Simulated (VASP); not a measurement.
A run of VASP 6.6.1 is set up as follows.

Contents of INCAR:

```
  ALGO = Normal
  EDIFF = 1E-6
  EDIFFG = -0.03
  ENCUT = 400
  GGA = PE
  IBRION = 2
  ISIF = 2
  ISMEAR = 0
  ISYM = 0
  IVDW = 12
  LASPH = T
  LCHARG = F
  LREAL = F
  LWAVE = F
  NELM = 80
  NSW = 120
  PREC = Accurate
  SIGMA = 0.01
```

File KPOINTS:

```
k-points
0
Gamma
  1 1 1
```

Contents of POSCAR:

```
H2C
1.0
   13.0146151263      0.0000000000      0.0000000000
    0.0000000000     13.5146151263      0.0000000000
    0.0000000000      0.0000000000     14.0146151263
C H
2 4
Selective dynamics
Direct
    0.5432027013      0.4875295362      0.4812177698  F F F
    0.4567955028      0.5198696387      0.5187782059  T T T
    0.5650574064      0.4106668549      0.4842017592  T T T
    0.5963374499      0.5363230934      0.4456444731  T T T
    0.4349450874      0.5967332063      0.5158024784  T T T
    0.4036618521      0.4710758609      0.5543553135  T T T
```

Potentials or basis: VASP PAW PBE potentials, release 64 (C, H).

Command:

```sh
$ cat potpaw_PBE.64/C/POTCAR potpaw_PBE.64/H/POTCAR > POTCAR
$ mpirun -np 1 vasp_gam > vasp.out
```

Q: Estimate the dispersion energy per atom.

A: -0.011 eV.

Q: Estimate the gap between the frontier levels.

A: 5.68 eV.

Q: Predict the energy gained by relaxing.

A: 3.8 meV/atom.

Step by step:
| step | energy change (eV) | largest force (eV/Å) | pressure (GPa) |
| --- | --- | --- | --- |
| 1 | 0.0000 | 0.5201 | 0.04 |
| 2 | -0.0155 | 0.7086 | -0.06 |
| 3 | -0.0207 | 0.3124 | -0.03 |
| 4 | -0.0151 | 0.9612 | -0.04 |
| 5 | -0.0222 | 0.2933 | -0.03 |
| 6 | -0.0226 | 0.0769 | -0.03 |
| 7 | -0.0226 | 0.0589 | -0.03 |
| 8 | -0.0228 | 0.0403 | -0.03 |

Caveat: the cutoff is under 1.25 times the usual one of these potentials, so pressure, stress and relaxed cells hold a basis-set (Pulay) error.

Time and hardware: the PBE+D3(BJ) relaxation behind this (6 atoms in its input) took 4.5 min of wall time on one MPI rank of Intel Xeon 6975P-C (Granite Rapids). The host was shared, so the time is rough.
